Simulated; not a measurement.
input.yaml

```yaml
crystal:
  lattice:
    - [-1.6074704014, 1.6074704014, 1.6074704014]
    - [1.6074704014, -1.6074704014, 1.6074704014]
    - [1.6074704014, 1.6074704014, -1.6074704014]
  atoms:
    - { symbol: Re, position: [0.0, 0.0, 0.0] }
hamiltonian:
  xc: r2scan
  pseudopotentials:
    kind: paw
    paw:
      Re: "pseudopotentials/Re.paw"
basis:
  ecutwfc: 500
  fft_grid_basis: typed
kpoints:
  mp_grid: { grid: [16, 16, 16], shift: [0, 0, 0] }
magnetization:
  spin_polarized: false
scf:
  occupations: { method: fermi_dirac, width: 0.1 }
  lower_state_search: "off"
output:
  stress: true
```

Output

```
Engine: dft, x86_64-unknown-linux-gnu
Pseudopotentials: kind: paw
Pseudopotential: Re, paw, valence charge 15, recommended cutoff 500 eV (meta_gga) 
Functional definition: r2SCAN
  parameter k0 = 0.174
  parameter k1 = 0.065
  parameter a1 = 4.9479
  exchange = r2scan_x(k0 = k0, k1 = k1, a1 = a1)
  correlation = r2scan_c
Crystal: 1 atoms, lattice volume = 16.615 Å³
Basis set: ecut = 500 eV, 429 PW (Γ), exchange–correlation on 96×96×96 points (64 copies of the dense FFT grid, shifted against one another)
Bands: 12, of which v1, the nominal top of the filled ones, is band 8 counted from 1 (7 counted from 0)
Symmetry: 48 space group operations
Space group: Im-3m (ITA 229), of the structure as read, at distance tolerance 2.6e-5 Å
k-points: 145 of 4096
Non-local potential: Re, projectors of the file, l = 0: 3, l = 1: 2, l = 2: 2, l = 3: 1
PAW form: soft (Blöchl's): semilocal exchange-correlation on the pseudo side does not see the compensation charge
PAW frozen core: Re, regenerated for the run's functional (the file was generated under x = pbe(κ = 0.804, μ = 0.2195149727645171), c = pbe(β = 0.06672455060314922))
PAW one-centre angular grid: Re, 590 points (default); XC on 160 Gauss nodes
Initial density: superposition of atomic densities (neutral atoms: chi_scale 0, normalization atom), corrected by the library's trained network
Initial wavefunctions: pseudopotential atomic-orbital guess
Functional: x = r2scan, c = r2scan; τ floored in thin density (d = 2e-4 eV/Å³)
SCF iter   1: F=-10880.358503 eV  HF=-10880.348183 eV  |F-HF|=1.03e-2  |Δ(HF+E_count)|=         —  Δρ=6.77e-3  dr2=1.74e-3  dr2_τ=6.50e-2  ethr=1.77e-3  ⟨swp⟩=5.0  Hψ=11165  notcnv=0
SCF iter   2: F=-10880.359241 eV  HF=-10880.358290 eV  |F-HF|=9.51e-4  |Δ(HF+E_count)|=   1.01e-2  Δρ=4.12e-3  dr2=6.69e-4  dr2_τ=1.85e-4  ethr=1.16e-5  ⟨swp⟩=3.0  Hψ=4593  notcnv=0
SCF iter   3: F=-10880.359321 eV  HF=-10880.359368 eV  |F-HF|=4.70e-5  |Δ(HF+E_count)|=   1.08e-3  Δρ=5.94e-4  dr2=6.24e-5  dr2_τ=3.26e-5  ethr=4.46e-6  ⟨swp⟩=2.4  Hψ=3051  notcnv=0
SCF iter   4: F=-10880.359342 eV  HF=-10880.359340 eV  |F-HF|=1.61e-6  |Δ(HF+E_count)|=   2.75e-5  Δρ=2.46e-4  dr2=2.22e-6  dr2_τ=1.40e-6  ethr=4.16e-7  ⟨swp⟩=2.1  Hψ=2539  notcnv=0
iter 5 did not close the SCF: its close was put off for the readings that it lacked (scf_convergence_deferred on its scf_iter line)
SCF iter   5: F=-10880.359342 eV  HF=-10880.359342 eV  |F-HF|=1.11e-7  |Δ(HF+E_count)|=   1.65e-6  Δρ=2.88e-5  dr2=3.40e-8  dr2_τ=1.26e-8  ethr=1.48e-8  ⟨swp⟩=2.5  Hψ=2580  notcnv=0
SCF iter   6: F=-10880.359342 eV  HF=-10880.359342 eV  |F-HF|=1.18e-10  |Δ(HF+E_count)|=   1.26e-7  Δρ=2.28e-6  dr2=1.66e-10  dr2_τ=2.00e-10  ethr=2.26e-10  ⟨swp⟩=2.0  Hψ=6108  notcnv=0
SCF 1 converged in 6 iterations: F = -10880.359342 eV  dr2 = 1.66e-10
SCF converged after 6 iterations
Free energy (F): -10880.359342 eV
Harris-Foulkes:  -10880.359342 eV  (|F-HF|=1.18e-10)
Internal energy: -10880.326146 eV  (E = F + TS)
E sigma→0 (E₀):  -10880.342744 eV
Entropy (-TS):   -0.033196 eV (-33.196 meV/atom)
Fermi energy:    21.480257 eV
--- Per-component energies (eV) ---
  E_band       = -132.807208
  E_kinetic    = 534.963544
  E_local      = -858.510428  (includes V_loc(G=0)·N_el)
  E_nonlocal   = 49.873510
  E_hartree    = 300.910379
  E_xc         = -384.428493
  E_vxc        = -337.077741  (∫ρ·V_xc dr)
  E_paw        = -8688.908981  (= ΣΔE_a)
  E_vpaw       = -141.411048  (= ΣTr[D̂ρ^β])
  E_aug_tail   = -0.000034  (compensation charges beyond the density's cutoff)
  E_vtau       = 17.534542  (kinetic-family band-sum trace: ∫τ·v_τ [+ j·A + Jᵃ·Aᵃ] dr)
  E_ewald      = -1833.754773
  E_core_change = -0.470871  (= ΣΔE_core)
  E_smearing   = -0.033196  (= −TS)
  E_closure    = 0.000000  (closes the sum)
  Σ components = -10880.359342   (vs F -10880.359342, Δ=0.00e0)
--- Stress (GPa, compression-positive) ---
      -33.001869       0.000000       0.000000
        0.000000     -33.001869       0.000000
        0.000000       0.000000     -33.001869
  P = ⅓ Tr σ = -33.0019 GPa (-330.019 kbar)
```

Command:

```sh
dft run input.yaml --threads 1 --pin off --max-ram 3584MiB --backend cpu --events-out ev --progress --plain --runs-dir out
```

On 1 thread of Intel(R) Xeon(R) Platinum 8259CL CPU @ 2.50GHz (Skylake/Cascade Lake) (shared host) this took about 7 s of wall time and 7 s of CPU time.
